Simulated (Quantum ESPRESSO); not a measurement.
# SrO (Fm-3m): modes at Γ and the response to a field

Which modes does SrO (Fm-3m) have at the zone centre?

Program: Quantum ESPRESSO 7.5. Level of theory: DFT LDA, scalar-relativistic, plane waves, PseudoDojo norm-conserving pseudopotentials. Results are calculated unless marked as measured.

The database entry behind the starting cell differs from later determinations by our own check (about 0.5 % short), so it need not match the best structure at ambient conditions.

## 1. The starting structure

The structure is cubic, space group Fm-3m (No. 225). Conventional cell: a = 5.133 Å, b = 5.133 Å, c = 5.133 Å, α = 90.00°, β = 90.00°, γ = 90.00°. Nearest to Sr lie 6 O at 2.57 Å. Nearest to O lie 6 Sr at 2.57 Å. Farther neighbours and most contacts between anions are not listed.

## 2. A first look

Before anything dear is run, a loose run with smearing shows whether this is a metal and how far the cell is from rest.

Input file probe.in:

```
&CONTROL
  calculation = 'scf'
  prefix      = 'x'
  outdir      = './tmp'
  pseudo_dir  = './pseudo'
  tprnfor     = .true.
  tstress     = .true.
  verbosity   = 'high'
/
&SYSTEM
  ibrav       = 0
  nat         = 2
  ntyp        = 2
  ecutwfc     = 92.0
  occupations = 'smearing'
  smearing    = 'gaussian'
  degauss     = 0.01
/
&ELECTRONS
  conv_thr         = 1.0d-07
  mixing_beta      = 0.7
  electron_maxstep = 100
/
ATOMIC_SPECIES
 Sr     87.6200  Sr.upf
 O      15.9990  O.upf
CELL_PARAMETERS angstrom
    -2.566300000    0.000000000    2.566300000
     0.000000000    2.566300000    2.566300000
    -2.566300000    2.566300000    0.000000000
ATOMIC_POSITIONS crystal
 Sr     0.500000000   0.500000000   0.500000000
 O      0.000000000   0.000000000   0.000000000
K_POINTS automatic
 6 6 6 0 0 0
```

On the command line:

```bash
$ OMP_NUM_THREADS=1 mpirun -n 4 pw.x -nk 4 -in probe.in > probe.out
```

The program printed:

```text
[banners, grids, parts of the stress and lines that vanish by symmetry left out]
Program PWSCF v.7.5
     Message from routine setup:
     using ibrav=0 with symmetry is DISCOURAGED, use correct ibrav instead
[...]
kinetic-energy cutoff     =      92.0000  Ry
     charge density cutoff     =     368.0000  Ry
     scf convergence threshold =      1.0E-07
[...]
Exchange-correlation= SLA  PW   NOGX NOGC
                           (   1   4   0   0   0   0   0)
[...]
48 Sym. Ops., with inversion, found
[...]
(     0          1          0      )
                  (     0          0          1      )
[...]
(  0.0000000  1.0000000  0.0000000 )
                  ( -0.0000000 -0.0000000  1.0000000 )
[...]
(     1          0         -1      )
                  (     0          0         -1      )
[...]
( -0.0000000 -1.0000000 -0.0000000 )
[...]
(     0          1         -1      )
                  (     0          1          0      )
[...]
( -1.0000000  0.0000000  0.0000000 )
                  (  0.0000000  1.0000000 -0.0000000 )
[...]
number of k points=    16  Gaussian smearing, width (Ry)=  0.0100
[...]
End of self-consistent calculation
[...]
the Fermi energy is     8.9046 ev
!    total energy              =    -101.81953948 Ry
[...]
convergence has been achieved in   9 iterations
[...]
atom    1 type  1   force =    -0.00000000    0.00000000    0.00000000
     atom    2 type  2   force =     0.00000000   -0.00000000   -0.00000000
[...]
Total force =     0.000000     Total SCF correction =     0.000000
[...]
total   stress  (Ry/bohr**3)                   (kbar)     P=      -40.14
[...]
XML data file, charge density, pseudopotentials, collected wavefunctions

   JOB DONE.
```

Run time: 4.3 s. Hardware: 4 MPI ranks of Arm Neoverse V1, shared host; 17 s of CPU time.

This step gave:

```yaml
volume_per_atom: 16.90 Å³
pressure: -4.014 GPa
gap_on_the_k_mesh: 3.163 eV
```

A gap of 3.2 eV opens on this mesh, so the crystal is taken as an insulator; the start stands at -4.0 GPa.

## 3. Relaxing the cell and atoms

The relaxation runs at a cutoff a fifth above that of the response, since stress converges more slowly with the basis than frequencies do. Forces and stress are brought to rest with tight thresholds.

Input file relax.in:

```
&CONTROL
  calculation   = 'vc-relax'
  prefix        = 'x'
  outdir        = './tmp'
  pseudo_dir    = './pseudo'
  tprnfor       = .true.
  tstress       = .true.
  forc_conv_thr = 2.0d-05
  etot_conv_thr = 1.0d-07
  nstep         = 40
/
&SYSTEM
  ibrav       = 0
  nat         = 2
  ntyp        = 2
  ecutwfc     = 110
  occupations = 'fixed'
  nbnd        = 10
/
&ELECTRONS
  conv_thr         = 1.0d-11
  mixing_beta      = 0.7
  electron_maxstep = 100
/
&IONS
/
&CELL
  press_conv_thr = 0.2
/
ATOMIC_SPECIES
 Sr     87.6200  Sr.upf
 O      15.9990  O.upf
CELL_PARAMETERS angstrom
    -2.566300000    0.000000000    2.566300000
     0.000000000    2.566300000    2.566300000
    -2.566300000    2.566300000    0.000000000
ATOMIC_POSITIONS crystal
 Sr     0.500000000   0.500000000   0.500000000
 O      0.000000000   0.000000000   0.000000000
K_POINTS automatic
 8 8 8 0 0 0
```

On the command line:

```bash
$ OMP_NUM_THREADS=1 mpirun -n 4 pw.x -nk 4 -in relax.in > relax.out
```

The program printed:

```text
[banners, grids, parts of the stress and lines that vanish by symmetry left out]
[banner, memory and clock lines left out]
Program PWSCF v.7.5

[...]
kinetic-energy cutoff     =     110.0000  Ry
     charge density cutoff     =     440.0000  Ry
     scf convergence threshold =      1.0E-11
[...]
energy convergence thresh.=      1.0E-07
     force convergence thresh. =      2.0E-05
     press convergence thresh. =      2.0E-01
     Exchange-correlation= SLA  PW   NOGX NOGC
                           (   1   4   0   0   0   0   0)
[...]
48 Sym. Ops., with inversion, found
[...]
number of k points=    29
[...]
End of self-consistent calculation
[...]
highest occupied, lowest unoccupied level (ev):     7.6744   10.8375
!    total energy              =    -101.81955841 Ry
[...]
convergence has been achieved in  14 iterations
[...]
atom    1 type  1   force =    -0.00000000   -0.00000000   -0.00000000
     atom    2 type  2   force =    -0.00000000   -0.00000000   -0.00000000
     Total force =     0.000000     Total SCF correction =     0.000000
[...]
total   stress  (Ry/bohr**3)                   (kbar)     P=      -40.14
[...]
number of bfgs steps    =   0
[...]
CELL_PARAMETERS (angstrom)
[...]
ATOMIC_POSITIONS (crystal)
Sr               0.5000000000        0.5000000000        0.5000000000
O                0.0000000000       -0.0000000000        0.0000000000
[...]
New effective cutoffs (rho, wfc):  445.86  111.49
[...]
End of self-consistent calculation
[...]
highest occupied, lowest unoccupied level (ev):     7.9057   11.0544
!    total energy              =    -101.82053686 Ry
[...]
convergence has been achieved in   8 iterations
[...]
atom    1 type  1   force =     0.00000000    0.00000000    0.00000000
     atom    2 type  2   force =    -0.00000000   -0.00000000   -0.00000000
     Total force =     0.000000     Total SCF correction =     0.000000
[...]
total   stress  (Ry/bohr**3)                   (kbar)     P=      -21.58
[...]
number of bfgs steps    =   1
[...]
CELL_PARAMETERS (angstrom)
[...]
ATOMIC_POSITIONS (crystal)
Sr               0.5000000000        0.5000000000        0.5000000000
O                0.0000000000       -0.0000000000        0.0000000000
[...]
New effective cutoffs (rho, wfc):  452.85  113.24
[...]
End of self-consistent calculation
[...]
highest occupied, lowest unoccupied level (ev):     8.1754   11.3052
!    total energy              =    -101.82089276 Ry
[...]
convergence has been achieved in  11 iterations
[...]
atom    1 type  1   force =     0.00000000    0.00000000    0.00000000
     atom    2 type  2   force =     0.00000000    0.00000000    0.00000000
     Total force =     0.000000     Total SCF correction =     0.000000
[...]
total   stress  (Ry/bohr**3)                   (kbar)     P=        1.80
[...]
number of bfgs steps    =   2
[...]
CELL_PARAMETERS (angstrom)
[...]
ATOMIC_POSITIONS (crystal)
[...]
New effective cutoffs (rho, wfc):  452.32  113.11
[...]
End of self-consistent calculation
[...]
highest occupied, lowest unoccupied level (ev):     8.1546   11.2860
!    total energy              =    -101.82089503 Ry
[...]
convergence has been achieved in   6 iterations
[...]
atom    1 type  1   force =    -0.00000000   -0.00000000    0.00000000
     atom    2 type  2   force =     0.00000000    0.00000000   -0.00000000
     Total force =     0.000000     Total SCF correction =     0.000000
[...]
total   stress  (Ry/bohr**3)                   (kbar)     P=       -0.07
[...]
number of bfgs steps    =   3
[...]
small trust_radius: resetting bfgs history
[...]
CELL_PARAMETERS (angstrom)
[...]
ATOMIC_POSITIONS (crystal)
[...]
New effective cutoffs (rho, wfc):  452.33  113.11
[...]
End of self-consistent calculation
[...]
highest occupied, lowest unoccupied level (ev):     8.1550   11.2864
!    total energy              =    -101.82089504 Ry
[...]
convergence has been achieved in   4 iterations
[...]
atom    1 type  1   force =     0.00000000    0.00000000    0.00000000
     atom    2 type  2   force =    -0.00000000    0.00000000    0.00000000
     Total force =     0.000000     Total SCF correction =     0.000000
[...]
total   stress  (Ry/bohr**3)                   (kbar)     P=       -0.03
[...]
bfgs converged in   5 scf cycles and   4 bfgs steps
[...]
End of BFGS Geometry Optimization
     Final enthalpy           =    -101.8208950357 Ry
     File ./tmp/x.bfgs deleted, as requested
[...]
CELL_PARAMETERS (angstrom)
[...]
ATOMIC_POSITIONS (crystal)
Sr               0.5000000000        0.5000000000        0.5000000000
O               -0.0000000000       -0.0000000000        0.0000000000
[...]
Final scf calculation at the relaxed structure.
[...]
kinetic-energy cutoff     =     110.0000  Ry
     charge density cutoff     =     440.0000  Ry
     scf convergence threshold =      1.0E-13
[...]
press convergence thresh. =      2.0E-01
     Exchange-correlation= SLA  PW   NOGX NOGC
                           (   1   4   0   0   0   0   0)
[...]
48 Sym. Ops., with inversion, found
[...]
number of k points=    29
[...]
c_bands:  1 eigenvalues not converged
     c_bands:  1 eigenvalues not converged
[...]
End of self-consistent calculation
[...]
highest occupied, lowest unoccupied level (ev):     8.1550   11.2864
!    total energy              =    -101.82089166 Ry
[...]
convergence has been achieved in  17 iterations
[...]
atom    1 type  1   force =     0.00000000   -0.00000000    0.00000000
     atom    2 type  2   force =     0.00000000   -0.00000000   -0.00000000
     Total force =     0.000000     Total SCF correction =     0.000000
[...]
total   stress  (Ry/bohr**3)                   (kbar)     P=       -0.02
[...]
XML data file, charge density, pseudopotentials, collected wavefunctions
```

The job ended after 41 s (4 MPI ranks; 2.7 min of CPU time).

The steps of the relaxation:

```csv
step,energy less that of the first step (eV),largest force (eV/Å),pressure (GPa),volume (Å³)
1,0.0000,0.0000,-4.01,33.80
2,-0.0133,0.0000,-2.16,33.12
3,-0.0182,0.0000,0.18,32.35
4,-0.0182,0.0000,-0.01,32.41
5,-0.0182,0.0000,0.00,32.41
6,-0.0181,0.0000,0.00,32.41
```

```csv
"conventional cell, symmetrised",before,after,change
a (Å),5.133,5.061,-1.4 %
b (Å),5.133,5.061,-1.4 %
c (Å),5.133,5.061,-1.4 %
volume (Å³/atom),16.90,16.20,-4.1 %
```

Final coordinates:

```
CELL_PARAMETERS angstrom
-2.53049 0.00000 2.53049
0.00000 2.53049 2.53049
-2.53049 2.53049 0.00000
ATOMIC_POSITIONS crystal
Sr 0.50000 0.50000 0.50000
O 0.00000 0.00000 0.00000
```

The last row of the table of steps is pw.x's closing run on a basis chosen anew for the final cell, so its energy can jump.

Numbers from this step:

```yaml
volume_per_atom: 16.20 Å³
pressure: -0.002 GPa
gap_on_the_k_mesh: 3.131 eV
```

The volume changes by -4.1 % from the cell with which this run began.

## 4. Self-consistent run for the response

Perturbation theory inherits every error of the wavefunctions, so the threshold is set near the limit of the arithmetic. With a gap, occupations are fixed, which also allows the response to an electric field.

Input file scf.in:

```
&CONTROL
  calculation = 'scf'
  prefix      = 'x'
  outdir      = './tmp'
  pseudo_dir  = './pseudo'
  tprnfor     = .true.
  tstress     = .true.
/
&SYSTEM
  ibrav       = 0
  nat         = 2
  ntyp        = 2
  ecutwfc     = 92.0
  occupations = 'fixed'
  nbnd        = 10
/
&ELECTRONS
  conv_thr         = 1.0d-12
  mixing_beta      = 0.7
  electron_maxstep = 100
/
ATOMIC_SPECIES
 Sr     87.6200  Sr.upf
 O      15.9990  O.upf
CELL_PARAMETERS angstrom
    -2.530490562    0.000000000    2.530490562
     0.000000000    2.530490562    2.530490562
    -2.530490562    2.530490562    0.000000000
ATOMIC_POSITIONS crystal
 Sr     0.500000000   0.500000000   0.500000000
 O      0.000000000   0.000000000   0.000000000
K_POINTS automatic
 8 8 8 0 0 0
```

On the command line:

```bash
$ OMP_NUM_THREADS=1 mpirun -n 4 pw.x -nk 4 -in scf.in > scf.out
```

The program printed:

```text
[banners, grids, parts of the stress and lines that vanish by symmetry left out]
[banner, memory and clock lines left out]
Program PWSCF v.7.5

[...]
kinetic-energy cutoff     =      92.0000  Ry
     charge density cutoff     =     368.0000  Ry
     scf convergence threshold =      1.0E-12
[...]
Exchange-correlation= SLA  PW   NOGX NOGC
                           (   1   4   0   0   0   0   0)
[...]
48 Sym. Ops., with inversion, found
[...]
number of k points=    29
[...]
End of self-consistent calculation
[...]
highest occupied, lowest unoccupied level (ev):     8.1550   11.2864
!    total energy              =    -101.82088143 Ry
[...]
convergence has been achieved in  15 iterations
[...]
atom    1 type  1   force =    -0.00000000   -0.00000000    0.00000000
     atom    2 type  2   force =    -0.00000000   -0.00000000    0.00000000
     Total force =     0.000000     Total SCF correction =     0.000000
[...]
total   stress  (Ry/bohr**3)                   (kbar)     P=        0.02
[...]
XML data file, charge density, pseudopotentials, collected wavefunctions
```

It took 9.1 s on 4 MPI ranks; 36 s of CPU time.

Read from the output:

```yaml
pressure: 0.002 GPa
```

The cell stands at 0.002 GPa, close enough for phonons.

[end of part 1 of 4]

[Host names and launcher messages were left out of these logs when they were recorded.]

[Logs are printed without paths, hosts, clocks, repeated set-up lines and the standing remarks that a program may print on its own settings, such as how far it seeks lower states.]

[Hosts, paths, dates, database ids (printed as entryN), source tags and the programs' standing remarks are cut or masked in the printed files.]
